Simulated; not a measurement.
**The stack of Y2COS MXene under 2H-MoTe2, upper layer turned by 180° under a gate**

Wanted: Fermi level and gate voltage of the stack of Y2COS MXene under 2H-MoTe2, upper layer turned by 180° as it is charged.

Main program and level: unnamed code; plane-wave DFT, PBEsol-D3(BJ), built-in PAW.

Most raw output is cut from this account.

### 1. Set-up

The cell holds 8 atoms: 1 S, 2 Y, 1 C, 1 O, 2 Te and 1 Mo. Its edges and angles: a = 3.514 Å, b = 3.514 Å, c = 56.571 Å, α = 90.0°, β = 90.0°, γ = 120.0°. Regions: layer 1: Y2COS MXene, 5 atoms (1 S, 2 Y, 1 C and 1 O); layer 2: 2H-MoTe2, 3 atoms (2 Te and 1 Mo). Vacuum lies along c.

### 2. Relaxation

The starting cell is a guess, so the in-plane lattice and the atoms are relaxed first, with the slab cut off from its images along the normal.

input.yaml reads:

```yaml
crystal:
  lattice:
    - [3.51388, 0.0, 0.0]
    - [-1.75694, 3.0431093459, 0.0]
    - [0.0, 0.0, 56.5713229372]
  atoms:
    - { symbol: S, position: [0.3333333333, 0.6666666667, 0.387121935] }
    - { symbol: "Y", position: [0.6666666667, 0.3333333333, 0.4205960044] }
    - { symbol: C, position: [0.0, 0.0, 0.444852666] }
    - { symbol: "Y", position: [0.3333333333, 0.6666666667, 0.4691093277] }
    - { symbol: O, position: [0.6666666667, 0.3333333333, 0.491365923] }
    - { symbol: Te, position: [0.0, 0.0, 0.5461640051] }
    - { symbol: Mo, position: [0.3333333333, 0.6666666667, 0.579521035] }
    - { symbol: Te, position: [0.0, 0.0, 0.612878065] }
  periodic: [true, true, false]
kpoints:
  mp_grid: { grid: [12, 12, 1] }
hamiltonian:
  xc: pbesol
  dispersion: d3bj
scf:
  occupations: { method: fermi_dirac, width: 0.05 }
  convergence: { dr2_threshold: 1.0e-09 }
relax:
  f_tol: 0.004
  max_steps: 90
  cell: {}
output:
  write_potential: true
  write_density: true
  volumetric_format: npy
```

Launch:

```console
$ dft run input.yaml --threads 4 --pin off --max-ram 12288MiB --backend cpu --events-out ev --progress --plain --runs-dir out
```

Run time: 3.7 min. Hardware: 4 threads of Arm Neoverse V1, shared host; peak memory 1.3 GiB; 15 min of CPU time.

This run has no spin polarisation, although Mo can carry a moment.

Relaxation path:

```tsv
step	energy less that of the first step (eV)	largest force component (eV/Å)	volume (Å³)
1	0.0000	4.9164	604.92
2	-1.1260	2.1090	601.66
3	-1.3759	0.5779	600.26
4	-1.4605	0.1017	601.17
5	-1.4847	0.0797	603.64
6	-1.4852	0.0704	606.65
7	-1.4859	0.0074	605.64
8	-1.4859	0.0023	605.67
9*	-1.4861	0.0023	605.67
```

Relaxation steps marked * repeat the geometry before them on a plane-wave basis chosen anew for their cell, so energy and pressure can jump there.

Forces are held to the 6 operations that the run works with; a distortion that breaks them can't arise in this run.

```tsv
cell as run	before	after	change
a (Å)	3.514	3.516	+0.1 %
b (Å)	3.514	3.516	+0.1 %
```

The atoms that moved most (Å, along periodic axes as changes of fractional coordinates times the final cell, across vacuum about the mean position):

```tsv
atom	dx	dy	dz	length
Te8	0.000	0.000	-0.593	0.593
Y4	0.000	0.000	0.563	0.563
Mo7	0.000	0.000	-0.496	0.496
S1	0.000	0.000	0.433	0.433
Te6	0.000	0.000	-0.390	0.390
Y2	0.000	0.000	0.212	0.212
C3	0.000	0.000	0.209	0.209
O5	0.000	0.000	0.064	0.064
```

Numbers from this step:

```yaml
energy_at_zero_smearing: -27989.9249 eV
```

The lattice constant a goes from 3.514 to 3.516 Å.

### 3. Gated layer, added electrons 0, start network

The slab is cut off from its images along the normal. A charged sheet stands for each gate, the layer takes the opposite charge, and a barrier ahead of the sheet keeps electrons from leaking to it. The uncharged case sets the zero; a dense mesh is needed because few carriers fill a small part of the zone.

The cell differs from the one that the last finished run ended in (c 56.571 → 54.545 Å).

input.yaml reads:

```yaml
crystal:
  lattice:
    - [3.5160475358, 0.0, 0.0]
    - [-1.7580237679, 3.0449864869, 0.0]
    - [0.0, 0.0, 54.5452859261]
  atoms:
    - { symbol: S, position: [0.3333333333, 0.6666666667, 0.3923345462] }
    - { symbol: "Y", position: [0.6666666667, 0.3333333333, 0.4230067932] }
    - { symbol: C, position: [0.0, 0.0, 0.4481041716] }
    - { symbol: "Y", position: [0.3333333333, 0.6666666667, 0.4797515412] }
    - { symbol: O, position: [0.6666666667, 0.3333333333, 0.493689374] }
    - { symbol: Te, position: [0.0, 0.0, 0.5422009546] }
    - { symbol: Mo, position: [0.3333333333, 0.6666666667, 0.5748557111] }
    - { symbol: Te, position: [0.0, 0.0, 0.6076654538] }
  periodic: [true, true, false]
  symmetry: { detect: true }
kpoints:
  mp_grid: { grid: [48, 48, 1] }
  band_path:
    path: [[0, 0, 0], [0.5, 0, 0], [0.33333333, 0.33333333, 0], [0, 0, 0]]
    npoints: 16
hamiltonian:
  xc: pbesol
  dispersion: d3bj
scf:
  occupations: { method: fermi_dirac, width: 0.02585 }
  convergence: { dr2_threshold: 1.0e-10 }
output:
  forces: true
  eigenvalues: true
  dos: { projected: true, e_range: [-3, 3], de: 0.01 }
  write_potential: true
  write_density: true
  volumetric_format: npy
  elf: true
external_charges:
  - { charge: 0, barrier: 10, axis: 3, height: 35.645, sigma: 0.25 }
```

Run time: 7.9 min. Hardware: 4 threads; peak memory 4 GiB; 31 min of CPU time.

Numbers from this step:

* energy at zero smearing: -27989.8389 eV
* potential beyond the upper barrier and gate, less the barrier, from the Fermi level: 4.529 eV

Running mean over a fixed 2.8 Å (it still follows the layers) of the planar mean; beyond a gate it holds the 10 eV model barrier. Electron's electrostatic potential energy less the Fermi level against z:

z (Å), electron's electrostatic potential energy less the Fermi level (eV) and a bar from the least value:
```
        4        6.8 ###################
        5        6.8 ###################
        6        6.8 ###################
        7        6.8 ###################
        8        6.8 ###################
        9        6.8 ###################
       10        6.8 ###################
       11        6.8 ###################
       12        6.8 ###################
       13        6.8 ###################
       14        6.8 ###################
       15        6.8 ###################
       16        6.8 ###################
       17        6.8 ###################
       18        6.8 ###################
       19        6.6 ###################
       20        4.1 ################
       21        0.2 ##########
       22       -5.5 ###
       23       -6.8 #
       24       -6.0 ##
       25       -5.6 ##
       26       -7.0 #
       27       -5.1 ###
       28       -1.3 ########
       29       -0.2 ##########
       30       -4.7 ####
       31       -7.4 
       32       -6.9 #
       33       -3.2 ######
       34        0.8 ###########
       35        5.5 ##################
       36       10.7 #########################
       37       14.1 #############################
       38       14.5 ##############################
       39       14.5 ##############################
       40       14.5 ##############################
       41       14.5 ##############################
       42       14.5 ##############################
       43       14.5 ##############################
       44       14.5 ##############################
       45       14.5 ##############################
       46       14.5 ##############################
       47       14.5 ##############################
       48       14.5 ##############################
       49       14.5 ##############################
       50       14.5 ##############################
```

The density of states has structure finer than the step of the table below, so its rows give means over 0.1 eV, whole bins alone (the curve runs from -3 to 1.99 eV). Peaks (eV: height): -2.25: 13.6, -1.68: 13.4, -1.36: 16.1, -0.92: 14.8, -0.64: 16.5, -0.25: 14.3, 1.56: 12.7.

Table of density of states by energy, zero at the Fermi level; means over each step:

```tsv
energy (eV)	density of states (states/eV a cell)
-2.9	9.41
-2.8	6.03
-2.7	6.79
-2.6	8.49
-2.5	6.89
-2.4	7.76
-2.3	10.0
-2.2	7.81
-2.1	5.49
-2.0	2.48
-1.9	5.53
-1.8	6.49
-1.7	8.58
-1.6	3.14
-1.5	4.51
-1.4	10.8
-1.3	8.89
-1.2	8.37
-1.1	7.12
-1.0	7.35
-0.9	9.97
-0.8	6.96
-0.7	8.99
-0.6	9.64
-0.5	6.39
-0.4	6.16
-0.3	9.21
-0.2	6.90
-0.1	5.68
0.0	4.16
0.1	3.20
0.2	4.17
0.3	5.00
0.4	1.45
0.5	0.924
0.6	0.717
0.7	0.610
0.8	0.539
0.9	0.491
1.0	0.358
1.1	0.0542
1.2	0.553
1.3	0.732
1.4	1.74
1.5	6.90
1.6	5.08
1.7	1.92
1.8	6.74
1.9	3.77
```

Projected DOS per atom over height of the atomic layer and energy from the Fermi level. Layers: S Y C Y O Te Mo Te from below.

Values in states/eV, 22 rows by 8 columns, each cell a mean:
```
0.00 0.01 0.01 0.03 0.02 0.52 3.02 0.65
0.00 0.01 0.01 0.03 0.04 0.53 2.71 0.69
0.00 0.00 0.00 0.02 0.03 0.36 2.59 0.47
0.00 0.00 0.00 0.00 0.00 0.03 0.39 0.03
0.15 0.01 0.17 0.01 0.01 0.00 0.00 0.00
0.22 0.04 0.27 0.02 0.01 0.00 0.00 0.00
0.31 0.09 0.44 0.05 0.02 0.00 0.00 0.00
1.34 0.27 2.00 0.26 0.19 0.06 0.05 0.00
0.86 0.25 1.65 0.27 0.18 0.07 0.32 0.04
1.21 0.37 1.98 0.32 0.30 0.51 1.41 0.42
1.12 0.41 1.48 0.27 0.26 0.96 1.99 0.59
1.50 1.02 1.83 0.29 0.26 0.76 1.90 1.02
2.14 1.06 1.82 0.35 0.32 0.69 1.03 0.64
1.42 0.83 1.50 0.28 0.27 0.95 1.27 0.81
2.37 0.87 0.94 0.22 0.37 1.33 2.05 1.46
0.70 0.28 0.29 0.07 0.20 0.77 1.54 0.89
2.26 1.00 1.27 0.27 0.43 0.44 0.99 0.52
0.93 0.32 0.26 0.08 0.23 0.43 0.96 0.48
1.80 0.69 0.36 0.27 1.88 0.76 1.49 0.72
1.02 0.44 0.30 0.46 2.71 0.85 1.27 0.87
1.16 0.47 0.24 0.63 2.84 0.60 0.92 0.71
0.95 0.45 0.22 0.74 2.61 0.54 1.02 1.11
```
Columns: height of the atomic layer (Å) from 21.4 to 33.1 (not evenly spaced); rows upwards: energy from the Fermi level (eV) from -2.98 to 1.97.

The electronic bands at the labelled points (eV, zero at the Fermi level):

```tsv
point	band 39	band 40	band 41	band 42	band 43	band 44	band 45	band 46
Γ	-0.65	-0.44	0.17	1.03	1.03	3.21	3.21	3.51
halfway	-0.86	-0.65	-0.63	0.12	0.40	1.68	2.27	2.43
M	-0.92	-0.70	-0.25	-0.25	0.32	1.48	1.86	2.41
halfway	-1.39	-0.94	-0.65	-0.24	-0.10	1.45	2.13	2.59
K	-1.47	-1.17	-0.73	-0.53	0.05	1.14	2.09	2.65
halfway	-0.66	-0.63	-0.53	-0.26	0.17	1.49	1.92	2.20
Γ	-0.65	-0.44	0.17	1.03	1.03	3.21	3.21	3.51
```

Force by atom:

```tsv
atom	x (eV/Å)	y (eV/Å)	z (eV/Å)	size
S1	0.000	0.000	0.014	0.014
Y2	0.000	0.000	-0.020	0.020
C3	0.000	0.000	0.000	0.000
Y4	0.000	0.000	0.008	0.008
O5	0.000	0.000	-0.003	0.003
Te6	0.000	0.000	0.004	0.004
Mo7	0.000	0.000	-0.022	0.022
Te8	0.000	0.000	-0.235	0.235
```

Electrostatic potential energy in the ca plane at fractional y = 0.667, with atoms of S and Y and Mo within 0.2 Å of it. With pseudopotentials it is smooth inside the atoms' cores, unlike the true potential.

Values in eV, 5 rows by 16 columns, each cell a mean:
```
  0  -2 -11 -11  -4  -4  -4  -1  -5 -17  -7  -4 -12 -14  -3   1
 -1  -6  -9  -8  -4  -9 -10  -3  -4 -11  -8 -11  -9  -9  -2   1
-15 -34  -7  -4  -4 -36 -44  -7  -2  -4 -28 -52 -11  -3  -2   1
-20 -38  -8  -3  -5 -44 -52  -8  -2  -3 -35 -59 -13  -2  -1   1
 -5 -15  -7  -6  -4 -17 -21  -4  -3  -7 -14 -25  -8  -6  -2   1
```
Columns run along c (16.0 Å, from fractional 0.37 to 0.66 of the cell; values clipped at the 3rd and 97th percentile), rows up along a (3.5 Å). Atoms in or near the plane, at fractional coordinates: S at (0.39, 0.33), Y at (0.48, 0.33), Mo at (0.57, 0.33).

ELF in the ca plane at fractional y = 0.667, with atoms of S and Y and Mo within 0.2 Å of it. It is the smooth field of the valence electrons, not physical close to the nuclei.

Values, 5 rows by 16 columns, each cell a mean:
```
0.13 0.21 0.18 0.25 0.62 0.21 0.38 0.29 0.43 0.51 0.48 0.33 0.52 0.59 0.59 0.09
0.48 0.59 0.20 0.17 0.50 0.19 0.26 0.17 0.36 0.54 0.40 0.26 0.51 0.56 0.42 0.05
0.84 0.64 0.55 0.13 0.19 0.63 0.72 0.10 0.11 0.33 0.42 0.62 0.32 0.25 0.06 0.00
0.84 0.41 0.64 0.15 0.14 0.69 0.74 0.15 0.06 0.24 0.47 0.61 0.29 0.16 0.03 0.00
0.72 0.78 0.31 0.13 0.36 0.34 0.39 0.09 0.26 0.50 0.36 0.37 0.44 0.47 0.25 0.02
```
Columns run along c (16.0 Å, from fractional 0.37 to 0.66 of the cell), rows up along a (3.5 Å). Atoms in or near the plane, at fractional coordinates: S at (0.39, 0.33), Y at (0.48, 0.33), Mo at (0.57, 0.33).

Valence density in the ca plane at fractional y = 0.667, with atoms of S and Y and Mo within 0.2 Å of it. It is the smooth field of the valence electrons, not physical close to the nuclei.

Ten steps, logarithmic in the rise over the least value, from '0' (0.0 e/Å³) to '9' (6.4 e/Å³), each cell a mean:
```
01122233443333222333211234443333334443210000
01112234443333222333211234443322334444310000
11233333333332223333211234443333334443210000
23455432222222356542111123334566543332110000
35666543211223578864100112335799853321100000
35535643211113688875100112236999963221000000
35655643211123688874100112235899853221100000
24565532222222467753111122334688643322100000
12344333322332234432111233333444433333210000
```
Columns run along c (16.0 Å, from fractional 0.37 to 0.66 of the cell), rows up along a (3.5 Å). Atoms in or near the plane, at fractional coordinates: S at (0.39, 0.33), Y at (0.48, 0.33), Mo at (0.57, 0.33).

There is no gap.

### 4. Gated layer, added electrons -1×10¹³ per cm², start atoms

Edit input.yaml of step 3 so:

```diff
@@ -16,7 +16,5 @@
   symmetry: { detect: true }
+total_charge: 0.010706
 kpoints:
   mp_grid: { grid: [48, 48, 1] }
-  band_path:
-    path: [[0, 0, 0], [0.5, 0, 0], [0.33333333, 0.33333333, 0], [0, 0, 0]]
-    npoints: 16
 hamiltonian:
@@ -30,3 +28,2 @@
   eigenvalues: true
-  dos: { projected: true, e_range: [-3, 3], de: 0.01 }
   write_potential: true
@@ -34,4 +31,4 @@
   volumetric_format: npy
-  elf: true
 external_charges:
   - { charge: 0, barrier: 10, axis: 3, height: 35.645, sigma: 0.25 }
+  - { charge: -0.010706, axis: 3, height: 37.145, sigma: 0.33 }
```

It took 7.4 min on 4 threads; peak memory 4 GiB; 29 min of CPU time.

Numbers from this step:

| Item | Value |
| --- | --- |
| energy at zero smearing | -27989.7877 eV |
| potential beyond the upper barrier and gate, less the barrier, from the Fermi level | 5.056 eV |

Force by atom:

```tsv
atom	x (eV/Å)	y (eV/Å)	z (eV/Å)	size
S1	0.000	0.000	0.014	0.014
Y2	0.000	0.000	-0.020	0.020
C3	0.000	0.000	-0.001	0.001
Y4	0.000	0.000	0.012	0.012
O5	0.000	0.000	-0.007	0.007
Te6	0.000	0.000	0.003	0.003
Mo7	0.000	0.000	-0.038	0.038
Te8	0.000	0.000	-0.207	0.207
```

Against the uncharged case this takes -0.53 V.

### 5. Gated layer, added electrons -2×10¹³ per cm², start atoms

Edit input.yaml of step 4 so:

```diff
@@ -16,3 +16,3 @@
   symmetry: { detect: true }
-total_charge: 0.010706
+total_charge: 0.021413
 kpoints:
@@ -33,2 +33,2 @@
   - { charge: 0, barrier: 10, axis: 3, height: 35.645, sigma: 0.25 }
-  - { charge: -0.010706, axis: 3, height: 37.145, sigma: 0.33 }
+  - { charge: -0.021413, axis: 3, height: 37.145, sigma: 0.33 }
```

It took 7.5 min on 4 threads; peak memory 4 GiB.

Against the uncharged case this takes -1.05 V.

### 6. Gated layer, added electrons -4×10¹³ per cm², start atoms

Edit input.yaml of step 5 so:

```diff
@@ -16,3 +16,3 @@
   symmetry: { detect: true }
-total_charge: 0.021413
+total_charge: 0.042825
 kpoints:
@@ -33,2 +33,2 @@
   - { charge: 0, barrier: 10, axis: 3, height: 35.645, sigma: 0.25 }
-  - { charge: -0.021413, axis: 3, height: 37.145, sigma: 0.33 }
+  - { charge: -0.042825, axis: 3, height: 37.145, sigma: 0.33 }
```

Elapsed: 7.7 min, on 4 threads; peak memory 4 GiB; 30 min of CPU time.

Against the uncharged case this takes -2.11 V.

### 7. Gated layer, added electrons -7×10¹³ per cm², start atoms

Edit input.yaml of step 6 so:

```diff
@@ -16,3 +16,3 @@
   symmetry: { detect: true }
-total_charge: 0.042825
+total_charge: 0.074944
 kpoints:
@@ -33,2 +33,2 @@
   - { charge: 0, barrier: 10, axis: 3, height: 35.645, sigma: 0.25 }
-  - { charge: -0.042825, axis: 3, height: 37.145, sigma: 0.33 }
+  - { charge: -0.074944, axis: 3, height: 37.145, sigma: 0.33 }
```

Run time: 7.8 min. Hardware: 4 threads; peak memory 4 GiB; 31 min of CPU time.

Against the uncharged case this takes -3.71 V.

### 8. Gated layer, added electrons -11×10¹³ per cm², start atoms

Edit input.yaml of step 7 so:

```diff
@@ -16,3 +16,3 @@
   symmetry: { detect: true }
-total_charge: 0.074944
+total_charge: 0.117769
 kpoints:
@@ -33,2 +33,2 @@
   - { charge: 0, barrier: 10, axis: 3, height: 35.645, sigma: 0.25 }
-  - { charge: -0.074944, axis: 3, height: 37.145, sigma: 0.33 }
+  - { charge: -0.117769, axis: 3, height: 37.145, sigma: 0.33 }
```

Run time: 7.9 min. Hardware: 4 threads; peak memory 4 GiB; 32 min of CPU time.

Against the uncharged case this takes -5.86 V.

### 9. Gated layer, added electrons 2×10¹³ per cm²

Edit input.yaml of step 8 so:

```diff
@@ -16,5 +16,8 @@
   symmetry: { detect: true }
-total_charge: 0.117769
+total_charge: -0.021413
 kpoints:
   mp_grid: { grid: [48, 48, 1] }
+  band_path:
+    path: [[0, 0, 0], [0.5, 0, 0], [0.33333333, 0.33333333, 0], [0, 0, 0]]
+    npoints: 16
 hamiltonian:
@@ -28,2 +31,3 @@
   eigenvalues: true
+  dos: { projected: true, e_range: [-3, 3], de: 0.01 }
   write_potential: true
@@ -31,4 +35,5 @@
   volumetric_format: npy
+  elf: true
 external_charges:
   - { charge: 0, barrier: 10, axis: 3, height: 35.645, sigma: 0.25 }
-  - { charge: -0.117769, axis: 3, height: 37.145, sigma: 0.33 }
+  - { charge: 0.021413, axis: 3, height: 37.145, sigma: 0.33 }
```

Elapsed: 8.3 min, on 4 threads; peak memory 4 GiB.

Against the uncharged case this takes +1.05 V.

### 10. Gated layer, added electrons 6×10¹³ per cm²

Edit input.yaml of step 9 so:

```diff
@@ -16,3 +16,3 @@
   symmetry: { detect: true }
-total_charge: -0.021413
+total_charge: -0.064238
 kpoints:
@@ -38,2 +38,2 @@
   - { charge: 0, barrier: 10, axis: 3, height: 35.645, sigma: 0.25 }
-  - { charge: 0.021413, axis: 3, height: 37.145, sigma: 0.33 }
+  - { charge: 0.064238, axis: 3, height: 37.145, sigma: 0.33 }
```

Elapsed: 8.9 min, on 4 threads; peak memory 4 GiB.

The density of states has structure finer than the step of the table below, so its rows give means over 0.2 eV, whole bins alone (the curve runs from -3 to 1.99 eV). Peaks (eV: height): -2.70: 17.8, -2.61: 16.1, -2.35: 14.0, -1.59: 15.3, -1.36: 14.1, -0.92: 16.8, -0.26: 19.2.

Density of states against energy, zero at the Fermi level; means over each step:

```tsv
energy (eV)	density of states (states/eV a cell)
-2.8	7.13
-2.6	7.63
-2.4	9.59
-2.2	5.11
-2.0	3.53
-1.8	7.71
-1.6	7.40
-1.4	7.83
-1.2	7.09
-1.0	7.92
-0.8	8.17
-0.6	7.60
-0.4	6.98
-0.2	6.15
0.0	3.27
0.2	4.44
0.4	1.85
0.6	0.726
0.8	0.542
1.0	0.665
1.2	2.15
1.4	5.52
1.6	4.71
1.8	2.67
```

Against the uncharged case this takes +3.22 V.

### 11. The series together

This step: plane-wave DFT, PBEsol-D3(BJ), built-in PAW; charging by gates.

The potential behind each gate is read from every run and counted from the uncharged case.

Voltage on the gate against the layer's Fermi level, from the uncharged case. Gate voltage against added electrons:

```tsv
added electrons (10¹³ per cm²)	gate voltage (V)
-11.00	-5.86
-7.00	-3.71
-4.00	-2.11
-2.00	-1.05
-1.00	-0.526
0.00	0
2.00	1.05
6.00	3.22
```

Charge step over voltage step between neighbouring densities. The total capacitance by added electrons:

```tsv
added electrons (10¹³ per cm²)	total capacitance (µF/cm²)
-9.00	2.99
-5.50	3.01
-3.00	3.03
-1.50	3.04
-0.50	3.04
1.00	3.05
4.00	2.96
```

Work function of the face away from the gate. The work function of the far face stays at 6.79 eV for added electrons from -11 to 6 × 1e13 /cm².

By hand: 10¹³ electrons per cm² are 0.001 e/Å², which by Gauss's law end a field of 0.181 V/Å. At 11×10¹³ holes per cm² the field towards a gate is 1.990 V/Å, which over the 4 Å from the outer atoms would drop 7.96 V; the run needs 5.86 V.

[end of part 1 of 2]

[Logs are printed without paths, hosts, clocks, repeated set-up lines and the standing remarks that a program may print on its own settings, such as how far it seeks lower states.]

[Hosts, paths, dates, database ids (printed as entryN), source tags and the programs' standing remarks are cut or masked in the printed files.]

[Maps of the electrostatic potential energy from the program leave out the sawtooth potential of an applied field or a dipole correction, so their vacuum need not be flat; planar profiles and work functions include it.]

[The density of states shown here was stored with 400 of the rows of the run's finer table, so its peaks can read low, often by over a quarter, or be missed, and its means over a window can be off by a tenth or more.]
